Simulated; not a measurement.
Theory: DFT PBE, scalar-relativistic, plane waves, PAW. Cutoff 420 eV, Γ-centred meshes of about 0.25 Å⁻¹ or finer for metals and 0.3 Å⁻¹ for insulators (2π included), Gaussian smearing. Collinear spin where magnetic atoms keep a moment.

Relaxed structures of Ta2Ge5Mo, with energies over the first row. Coordination counts Ge atoms around Mo and Ta (those within 1.25 times the shortest such distance or 1.15 times the sum of covalent radii, 1.27 where that leaves under three; a plus sign parts nearer from farther groups).

```json
{"#": "1", "form": "P4/mmm", "sites": "Ta 2h; Ge 2g, 2h, 1b; Mo 1a", "V (Å³/atom)": "16.2", "coordination": "Ta 9, Mo 10", "ΔE (meV/atom)": "0", "moments": "no moments"}
{"#": "2", "form": "Amm2", "sites": "Ta 4e; Ge 4d, 4d, 2a; Mo 2b", "V (Å³/atom)": "17.7", "coordination": "Ta 6+4, Mo 6", "ΔE (meV/atom)": "273", "moments": "no moments"}
```

A further structure, relaxed alike (ferromagnetic moments up to 0.9 μB):

```
Ta Ge Mo
1.0
     0.00000    4.31074    7.04438
     2.44422    0.00000    7.04438
     2.44422    4.31074    0.00000
Ta Ge Mo
2 5 1
Direct
  0.81970 0.81970 0.18030
  0.18030 0.18030 0.81970
  0.17181 0.51457 0.48543
  0.48543 0.82819 0.17181
  0.82819 0.48543 0.51457
  0.51457 0.17181 0.82819
  0.00000 0.00000 0.00000
  0.50000 0.50000 0.50000
```

Q: Where does it fall in the ranking, and at what energy?

A: It falls between rows 1 and 2, 244 meV/atom above row 1, with space group Fmmm (No. 69) and 18.6 Å³/atom. Counting Ge atoms around Mo and Ta, this cell has Ta 9, Mo 6 and row 1 has Ta 9, Mo 10. Ta has 1 Ge at 2.54 Å, 8 Ge at 2.73–2.88 Å, 2 Ta at 3.14 Å and 2 Mo at 3.53 Å; Ge on a site of symmetry m is surrounded by 1 Mo at 2.66 Å, 4 Ta at 2.73–2.88 Å and 4 Ge at 2.80–2.96 Å; Ge on a site of symmetry mmm has 2 Mo at 2.44 Å and 2 Ta at 2.54 Å; around Mo lie 2 Ge at 2.44 Å, 4 Ge at 2.66 Å and 4 Ta at 3.53 Å.

For metals, differences of a few meV/atom aren't resolved. Spin–orbit coupling, which can matter for Ta, is left out. Another magnetic order may lie lower. Trial moments fell under 0.15 μB along the way in P4/mmm and Amm2; another start might hold them. With atoms moved at random, row 1 came back. Row 2 and the further cell had no clear such test and can be saddle points.

Wall-clock times, where recorded: PBE single point (2 runs, 8 atoms), 47 to 95 s each on one thread; PBE cell relaxation (3 runs, 8 atoms), 2.9 to 21 min each on one thread; PBE phonon run, 23 min on 3 threads. They ran on Intel Xeon Platinum 8259CL (Skylake/Cascade Lake). Launch command of the longest: `dft run input.yaml --threads 3 --pin off --max-ram 7680MiB --backend cpu --events-out ev --progress --plain --runs-dir out`. This isn't a like-for-like benchmark. The hosts were shared, and the program was a development build.
